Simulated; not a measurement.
Computed with DFT PBE, scalar-relativistic, plane waves, PAW. All cells share a 420 eV cutoff and Γ-centred k meshes spaced at most about 0.3 Å⁻¹ (2π included). No spin polarisation in the final relaxations.

All energies are static (0 K, no zero-point motion).

Compare these two cells of YAl₅N₆, each relaxed at this level.

A.

```yaml
crystal:
  lattice:
    - [5.63517, 0.00000, 0.00000]
    - [-2.81758, 4.88020, 0.00000]
    - [0.00000, 0.00000, 5.09888]
  atoms:
    - { symbol: Y, position: [0.00000, 0.00000, 0.97514] }
    - { symbol: Al, position: [0.66667, 0.33333, 0.99656] }
    - { symbol: Al, position: [0.33333, 0.66667, 0.99656] }
    - { symbol: Al, position: [0.00000, 0.34967, 0.50198] }
    - { symbol: Al, position: [0.65033, 0.65033, 0.50198] }
    - { symbol: Al, position: [0.34967, 0.00000, 0.50198] }
    - { symbol: N, position: [0.66667, 0.33333, 0.37379] }
    - { symbol: N, position: [0.33333, 0.66667, 0.37379] }
    - { symbol: N, position: [0.00000, 0.00000, 0.44246] }
    - { symbol: N, position: [0.00000, 0.38523, 0.87192] }
    - { symbol: N, position: [0.61477, 0.61477, 0.87192] }
    - { symbol: N, position: [0.38523, 0.00000, 0.87192] }
```

B.

```yaml
crystal:
  lattice:
    - [3.08172, 0.00000, 0.00000]
    - [0.00000, 3.08172, 0.00000]
    - [0.00000, 0.00000, 12.46079]
  atoms:
    - { symbol: Y, position: [0.00000, 0.00000, 0.00000] }
    - { symbol: Al, position: [0.00000, 0.00000, 0.65551] }
    - { symbol: Al, position: [0.50000, 0.50000, 0.81273] }
    - { symbol: Al, position: [0.50000, 0.50000, 0.18727] }
    - { symbol: Al, position: [0.00000, 0.00000, 0.34449] }
    - { symbol: Al, position: [0.50000, 0.50000, 0.50000] }
    - { symbol: N, position: [0.00000, 0.00000, 0.81091] }
    - { symbol: N, position: [0.50000, 0.50000, 0.00000] }
    - { symbol: N, position: [0.00000, 0.00000, 0.18909] }
    - { symbol: N, position: [0.50000, 0.50000, 0.34379] }
    - { symbol: N, position: [0.00000, 0.00000, 0.50000] }
    - { symbol: N, position: [0.50000, 0.50000, 0.65621] }
```

Question: Which would you expect to be lower, and how large is the difference?

Answer: A is lower, by 298 meV/atom. A has Y and Al ordered on wurtzite sites, space group P31m (No. 157), 11.7 Å³/atom and a gap of 3.31 eV on its mesh; B has Y and Al ordered on rock salt sites, space group P4/mmm (No. 123), 9.9 Å³/atom and a gap of 0.68 eV. Counting N atoms around Al and Y (those within 1.25 times the shortest such distance or 1.15 times the sum of covalent radii; a plus sign parts nearer from farther groups; a slash parts the counts of unlike sites), A has Y 4+1, Al 4 and B has Y 6, Al 1+5/2+4. The lower one is the more open, so pressure narrows the difference. In A, around Y lie 3 N at 2.23 Å, 1 N at 2.38 Å, 1 N at 2.72 Å and 12 Al at 3.12–3.33 Å; Al on a site of symmetry 3 is surrounded by 4 N at 1.86–1.92 Å, 9 Al at 3.12–3.25 Å, 1 N at 3.18 Å and 3 Y at 3.26 Å; around N on a site of symmetry 3 lie 4 Al at 1.92–1.95 Å; 3 more sites not described. In B, Y is surrounded by 4 N at 2.18 Å, 2 N at 2.36 Å, 4 Y at 3.08 Å and 8 Al at 3.19 Å; around Al on a site of symmetry 4mm lie 2 N at 1.94 Å and 4 N at 2.18 Å; N on a site of symmetry 4mm is surrounded by 1 Al at 1.94 Å, 4 Al at 2.18 Å and 1 Y at 2.36 Å; 5 more sites not described. Both come from invented guesses.

Kohn–Sham gaps at this level usually fall short of measured ones. Cells relaxed within their symmetry can be saddle points.

Timing: of two of the runs behind this (PBE cell relaxation; inputs of 12 atoms), the shorter took 77 s of wall time and the longer 88 s, on one thread of Arm Neoverse V1. Launch command: `dft run input.yaml --threads 1 --pin off --max-ram 2560MiB --backend cpu --events-out ev --progress --plain --runs-dir out`. The hosts were shared, and the program was a development build.
